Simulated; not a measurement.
**Gradients around a point defect in MgO with Na replacing Mg**

Defect: Na replacing Mg, cell charge -1, 54 atoms; a supercell of MgO (rock salt type, Fm-3m) built from a refined structure from the COD, with the ions relaxed around the defect (PBE).

```
Na Mg O
1.0
     0.00000    6.32550    6.32550
     6.32550    0.00000    6.32550
     6.32550    6.32550    0.00000
Na Mg O
1 26 27
Cartesian
  0.0000 0.0000 0.0000
  2.0915 2.0915 0.0000
  4.2340 4.2340 0.0000
  2.0915 0.0000 2.0915
  4.2186 2.1069 2.1069
  6.3255 4.2340 2.0915
  4.2340 0.0000 4.2340
  6.3255 2.0915 4.2340
  8.4324 4.2186 4.2186
  0.0000 2.0915 2.0915
  2.1069 4.2186 2.1069
  4.2340 6.3255 2.0915
  2.1069 2.1069 4.2186
  4.2186 4.2186 4.2186
  6.3255 6.3255 4.2220
  4.2340 2.0915 6.3255
  6.3255 4.2220 6.3255
  8.4290 6.3255 6.3255
  0.0000 4.2340 4.2340
  2.0915 6.3255 4.2340
  4.2186 8.4324 4.2186
  2.0915 4.2340 6.3255
  4.2220 6.3255 6.3255
  6.3255 8.4290 6.3255
  4.2186 4.2186 8.4324
  6.3255 6.3255 8.4290
  8.4324 8.4324 8.4324
  2.1126 2.1126 2.1126
  4.2129 4.2129 2.1126
  6.3255 6.3255 2.2097
  4.2129 2.1126 4.2129
  6.3255 4.2161 4.2161
  8.4349 6.3255 4.2161
  6.3255 2.2097 6.3255
  8.4349 4.2161 6.3255
  10.4413 6.3255 6.3255
  2.1126 4.2129 4.2129
  4.2161 6.3255 4.2161
  6.3255 8.4349 4.2161
  4.2161 4.2161 6.3255
  6.3255 6.3255 6.3255
  8.4349 8.4349 6.3255
  6.3255 4.2161 8.4349
  8.4349 6.3255 8.4349
  10.5384 8.4381 8.4381
  2.2097 6.3255 6.3255
  4.2161 8.4349 6.3255
  6.3255 10.4413 6.3255
  4.2161 6.3255 8.4349
  6.3255 8.4349 8.4349
  8.4381 10.5384 8.4381
  6.3255 6.3255 10.4413
  8.4381 8.4381 10.5384
  10.5384 10.5384 10.5384
```

Atom numbers follow the list; atoms alike are taken as one site, whose name carries the number of the first.

The defect sits at fractional position (0.0000, 0.0000, 0.0000).

All values are calculated (DFT, r2SCAN, plane waves and PAW, scalar-relativistic, 500 eV cutoff, Γ-centred 3×3×3 k-points, Fermi–Dirac smearing 0.01 eV, cell charge -1), not measured.

C_Q = eQV_zz/h, which is 24.18 MHz for Q = 1 b and V_zz = 10²¹ V/m²; η = (V_xx − V_yy)/V_zz.

Moments used: Q(23Na) = 104.0 mb; Q(17O) = -25.58 mb; Q(25Mg) = 199.4 mb.

Task: List the sites by distance from the defect with their parameters.

Result: The run is not spin-polarised.

| site | atoms alike | distance (Å) | V_zz (10²¹ V/m²) | η | C_Q (MHz) |
| --- | --- | --- | --- | --- | --- |
| Na | 1 | 0.00 | 0.00 | – | 0 |
| O30 | 6 | 2.21 | -2.31 | 0.00 | 1.43 |
| Mg2 | 12 | 2.96 | -0.32 | 0.32 | -1.52 |
| O28 | 8 | 3.66 | 0.17 | 0.00 | -0.102 |
| Mg15 | 6 | 4.22 | -0.85 | 0.00 | -4.11 |
| O32 | 12 | 4.71 | -0.65 | 0.05 | 0.399 |
| Mg5 | 8 | 5.16 | <0.005 | – | ≈0 |
| O41 | 1 | 6.33 | 0.00 | – | 0 |

In the pure host every site is cubic and has no gradient, so all of these come from the defect and its images.

The impurity has 6 O at 2.21 Å.

The defect repeats with the cell of 54 atoms, so it feels its images. O32, Mg5 and O41 lie about as near to a second image as to the first, so V_zz and η there (zeros too) aren't those beside a lone defect. The relaxation keeps the site symmetry m-3m of the start, so the impurity can't leave its site; a start off the site could end lower. A uniform background compensates the cell's charge.

The run took 2.6 min of wall time (2.6 min of CPU time) and 2.6 GiB at its peak, on 1 thread of Arm Neoverse V1 (aarch64; 8 cores open to the job, memory cap 3.0 GiB, no GPU), a shared host with a load of 0.3 a core.
